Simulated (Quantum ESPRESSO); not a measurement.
CuO:

```
Cu O
1.0
     2.83633    0.00000    0.00000
    -1.41816    2.45633    0.00000
     0.00000    0.00000    2.76811
Cu O
1 1
Cartesian
  0.0000 0.0000 0.0000
  1.4182 0.8188 1.3841
```

Measurements of this composition are mostly on another form, of space group No. 15.

| Property | Result |
| --- | --- |
| Program | Quantum ESPRESSO 7.5 |
| Task | phonons |
| Functional | vdW-DF-cx |
| Potentials or basis | GBRV 1.5 PBE |
| Cutoff | 762 eV |
| Density cutoff | 6095 eV |
| k mesh | 8 × 8 × 7 |
| Occupations | cold, width 0.2 eV |
| Spin | no spin polarisation |
| Mixing beta | 0.5 |
| Most SCF iterations | 120 |
| SCF threshold | 4e-10 Ry |

The cell and the atoms were relaxed first, to 9.30 Å³/atom (a = 2.836 Å, b = 2.836 Å, c = 2.670 Å, α = 90.00°, β = 90.00°, γ = 120.00°), and the response was taken there.

```
Cu O
1.0
     2.83555    0.00000    0.00000
    -1.41777    2.45566    0.00000
     0.00000    0.00000    2.67012
Cu O
1 1
Direct
  0.00000 0.00000 0.00000
  0.66667 0.33333 0.50000
```

What is the highest optical frequency at the zone centre?

323 cm⁻¹, a mode of symmetry A''2 (IR).

Optical modes at Γ, degenerate ones joined:
```csv
cm⁻¹,components,symmetry,active in
197i,2,E',IR and Raman
323,1,A''2,IR
```

Caveat: the k mesh is coarse; the mesh is thin for the phonons of a metal; the potentials were made for another functional, which shifts forces and pressure; some modes are imaginary; an odd number of electrons without spin polarisation forces a metal; a magnetic or distorted state may lie lower; the run has no spin polarisation.

Time and hardware: the vdW-DF-cx phonon run behind this took 9.7 min of wall time on one thread of Arm Neoverse V1. The host was shared with other jobs.
